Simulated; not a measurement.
Theory: DFT PBE, scalar-relativistic, plane waves, PAW. All cells share a 420 eV cutoff and Γ-centred k meshes spaced at most about 0.3 Å⁻¹ (about 0.25 or finer for metals, 2π included). No spin polarisation.

These are static total energies at zero pressure.

Question: Order these relaxed structures of Ba2Tl3C by energy, lowest first, with the energy over the lowest of them.
1.

```xyz
6
Lattice="3.2289 -3.2974 0.0000 3.2289 3.2974 0.0000 -2.5218 0.0000 9.3101" Properties=species:S:1:pos:R:3 pbc="T T T"
Ba   -0.0748    0.0000    2.0869
Ba    4.0107    0.0000    7.2232
Tl    3.2289    0.0000    0.0000
Tl    0.7885    0.0000    5.6337
Tl    3.1474    0.0000    3.6763
C    -1.2609    0.0000    4.6550
```

2.

```xyz
6
Lattice="4.1511 0.0000 0.0000 -2.0755 3.5949 0.0000 0.0000 0.0000 12.8543" Properties=species:S:1:pos:R:3 pbc="T T T"
Ba    0.0000    2.3966    8.7455
Ba    0.0000    2.3966    3.6885
Tl    2.0755    1.1983    6.2057
Tl    2.0755    1.1983    0.9999
Tl    0.0000    0.0000   11.6874
C     0.0000    0.0000    7.2357
```

3.

```xyz
6
Lattice="4.8313 0.0000 0.0000 0.0000 5.0399 0.0000 0.0000 0.0000 8.0527" Properties=species:S:1:pos:R:3 pbc="T T T"
Ba    2.4156    0.0000    7.5320
Ba    0.0000    0.0000    3.9782
Tl    0.0000    2.5199    1.3533
Tl    0.0000    2.5199    6.3982
Tl    2.4156    2.5199    3.2931
C     2.4156    2.5199    5.6298
```

Answer: 2 (0 meV/atom), 1 (45 meV/atom), 3 (64 meV/atom). Forms: cell 2 P3m1; cell 1 C2/m; cell 3 Pmm2. Counting Ba or Tl atoms around C (for each partner element, those within 1.25 times its shortest distance or 1.15 times the sum of covalent radii, where it is the nearest in units of that sum or under 1.3; a plus sign parts groups by distance over the sum of covalent radii): cell 2 has C 3+3; cell 1 has C 4; cell 3 has C 5+4. All come from invented guesses. The lowest form computed isn't among them: it has space group Immm (No. 71), 32.2 Å³/atom and lies 72 meV/atom below the best shown. Even the lowest of the cells shown lies +0.24 eV/atom against the elements.

The k mesh leaves some 4 meV/atom of noise in the energy of each metallic cell. Spin–orbit coupling, which can matter for Tl, is left out. Cells relaxed within their symmetry can be saddle points. Some structure types and database cells were kept out of the candidates from the start, so a known form may be missing.
